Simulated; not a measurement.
Theory: DFT PBE, scalar-relativistic, plane waves, PAW. Settings: cutoff 420 eV, Γ-centred meshes spaced at most about 0.3 Å⁻¹, and about 0.25 Å⁻¹ or finer for metals (2π included), Gaussian smearing. Spin is collinear in cells that carry moments; the others ran without spin or lost their moments.

Each guess is relaxed in cell and atoms at zero pressure, on a coarse mesh first where it starts far from rest and then on a converged one. The steps can't lower the symmetry of the start, but it can rise. Energies are static (0 K, no zero-point motion).

Two unrelaxed guesses for ZrGa2S2:

A.

```
Zr Ga S
1.0
     4.10335    0.00000    0.00000
    -2.05168    3.55361    0.00000
     0.00000    0.00000    8.02400
Zr Ga S
1 2 2
Direct
  0.66667 0.33333 0.00000
  0.00000 0.00000 0.70553
  0.00000 0.00000 0.29447
  0.66667 0.33333 0.50000
  0.33333 0.66667 0.00000
```

B.

```
Zr Ga S
1.0
     4.46871    0.00000    0.00000
     0.00000    4.46871    0.00000
     0.00000    0.00000    5.80658
Zr Ga S
1 2 2
Direct
  0.00000 0.00000 0.00000
  0.50000 0.50000 0.21312
  0.50000 0.50000 0.78688
  0.50000 0.00000 0.00000
  0.00000 0.50000 0.00000
```

Task: Do they relax into the same structure? If not, which is lower?

Result: No. A ends lower, by 194 meV/atom. A: P-6m2 at 23.4 Å³/atom → P-6m2 at 20.0 Å³/atom; B: P4/mmm at 23.2 Å³/atom → P4/mmm at 28.0 Å³/atom. Counting S atoms around Ga and Zr (those within 1.25 times the shortest such distance or 1.15 times the sum of covalent radii; the shortest distance is added where it is long for a bond), the end of A has Zr 5, Ga 6 from 3.0 Å and the end of B has Zr 4, Ga 4 from 2.9 Å. End of A. Conventional cell: a = 4.680 Å, c = 5.280 Å. Zr is surrounded by 5 S at 2.64–2.70 Å and 6 Ga at 3.05 Å; Ga is surrounded by 1 Ga at 2.43 Å, 1 Ga at 2.85 Å, 6 S at 2.96–3.05 Å and 3 Zr at 3.05 Å; around S on its first site lie 2 Zr at 2.64 Å and 6 Ga at 2.96 Å; 1 more site not described. End of B. Conventional cell: a = 5.087 Å, c = 5.415 Å. Zr is surrounded by 4 S at 2.54 Å; Ga is surrounded by 2 Ga at 2.68–2.73 Å and 4 S at 2.88 Å; S has 2 Zr at 2.54 Å and 4 Ga at 2.88 Å.

Ends held by symmetry can be saddle points. Neither end is the lowest form computed: that has space group P4mm (No. 99) and lies 70 meV/atom below the better end. The magnetic state reached may not be the lowest. Some types were kept out of the candidates beforehand, so the set may lack a known form.
